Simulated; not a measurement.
**Pressure against volume in Zn3CdS4**

The structure comes from a generated guess, relaxed at this level; another structure or a mixture of phases may lie lower.

These are results of an electronic-structure code, DFT PBE, scalar-relativistic, plane waves, PAW, not measurements. Settings of the last relaxation (8-atom cell): 420 eV, 8×4×6 k points, Gaussian smearing of 0.02 eV, no spin polarisation.

```cif
data_structure
_symmetry_space_group_name_H-M 'P 1'
_symmetry_Int_Tables_number 1
_cell_length_a 3.9175
_cell_length_b 7.8764
_cell_length_c 5.5736
_cell_angle_alpha 90.000
_cell_angle_beta 90.000
_cell_angle_gamma 90.000
_cell_volume 171.98
loop_
_atom_site_label
_atom_site_type_symbol
_atom_site_fract_x
_atom_site_fract_y
_atom_site_fract_z
_atom_site_occupancy
Zn1 Zn 0.50000 0.25954 0.49952 1
Zn2 Zn 0.00000 0.50000 0.99897 1
Zn3 Zn 0.50000 0.74046 0.49952 1
Cd1 Cd 0.00000 0.00000 0.99807 1
S1 S 0.50000 0.00000 0.28644 1
S2 S 0.00000 0.26506 0.73804 1
S3 S 0.50000 0.50000 0.24139 1
S4 S 0.00000 0.73494 0.73804 1
```

The cell was set to several volumes, with shape and atoms relaxed at each where symmetry leaves them free. Pressure is positive in compression, and energies count from the lowest row.

```csv
row,V (Å³/atom),P (GPa),ΔE (meV/atom),gap on mesh (eV)
1,18.918,10.98,78.7,2.08
2,19.562,7.52,41.7,1.96
3,20.207,?,?,?
4,20.852,2.11,4.1,1.74
5,21.497,0.00,0.0,1.64
6,22.142,-1.79,3.7,1.54
7,22.787,-3.30,14.0,1.44
8,23.647,-4.97,36.4,1.31
```

Problem. Find B = −V·ΔP/ΔV from rows 4 and 6 and from rows 1 and 2, and from the two its slope B′ and its value B0 at zero pressure.

Solution. Rows 4 and 6 give −(20.852 + 22.142)/2 × (-1.79 − (2.11))/(22.142 − 20.852) = 65.0 GPa at a mean pressure of 0.16 GPa. Rows 1 and 2 give −(18.918 + 19.562)/2 × (7.52 − (10.98))/(19.562 − 18.918) = 103.4 GPa at a mean pressure of 9.25 GPa. So B′ = (103.4 − 65.0)/(9.25 − (0.16)) = 4.22 and B0 = 65.0 − 4.22 × (0.16) = 64.3 GPa. A third-order Birch–Murnaghan fit to all the energies gives B0 = 64.5 GPa and B′ = 4.5.

Problem. Estimate the pressure and energy of row 3.

Solution. From row 5, V0 = 21.497 × (1 + (0.00)/64.3) = 21.497 Å³/atom. Murnaghan's form P = (B0/B′)·[(V0/V)^B′ − 1] gives (64.3/4.22) × [(21.497/20.207)^4.22 − 1] = 4.55 GPa; the computed pressure is 4.59 GPa, so the estimate is off by -0.04 GPa. The work of compression from row 4, with the mean of the two pressures, gives ΔE = 4.1 + (4.55 + 2.11)/2 × (20.852 − 20.207)/160.2 × 1000 = 17.5 meV/atom (1 eV/Å³ = 160.2 GPa); the computed value is 17.5 meV/atom.

Problem. Fit the gap against pressure through the other rows and estimate it at the computed pressure of row 3.

Solution. Over the 7 rows the mean pressure is 1.5071 GPa and the mean gap is 1.673 eV. The sums of products of deviations are S_xx = 204.5 and S_xy = 9.581, so the slope is 9.581/204.5 = 0.04685 (r = 0.99, rms misfit 0.03 eV). At 4.59 GPa the line gives 1.673 + (0.04685) × (4.59 − 1.5071) = 1.82 eV. The computed value is 1.85 eV, so the line is off by -0.03 eV, less than the largest miss among the fitted rows (0.06 eV).

Kohn–Sham gaps at this level usually fall short of measured ones. All volumes keep the k mesh of the relaxed cell. A later test with randomly moved atoms came back to the same energy, though modes that don't fit the test's cell weren't probed.

Compression stiffens this tetrahedral, zincblende-derived network and widens its gap at every step, from 1.31 eV in the most expanded cell to 2.08 eV in the densest. The usual reason in zinc and cadmium sulfides is that the conduction-band edge, an antibonding mix of cation s and sulfur s states, rises quickly as the bonds shorten. The sulfur p states at the valence edge respond less, although their repulsion from the filled cation d shells probably offsets part of the widening.

The gap is closer to linear in volume than in pressure. Since each further gigapascal removes less volume from a stiffer lattice, the gap gains less from it, which is why the straight line in pressure falls below the computed value at row 3. The slope is thus an average over the range, not a constant pressure coefficient.

The smooth curve describes compression within one bonding topology and can't locate a transition to a denser, sixfold-coordinated phase, such as both parent sulfides undergo under pressure.

Wall times with 8 atoms in the input, where recorded: PBE cell relaxation, 14 s; PBE fixed-volume relaxation (7 runs), 20 to 25 s each. They ran on 4 threads of Intel Xeon 6975P-C (Granite Rapids). Launch command: `dft run input.yaml --threads 4 --pin off --max-ram 8192MiB --backend cpu --events-out ev --progress --plain --runs-dir out`. This isn't a like-for-like benchmark. The hosts were shared with other jobs. The program was a development build.
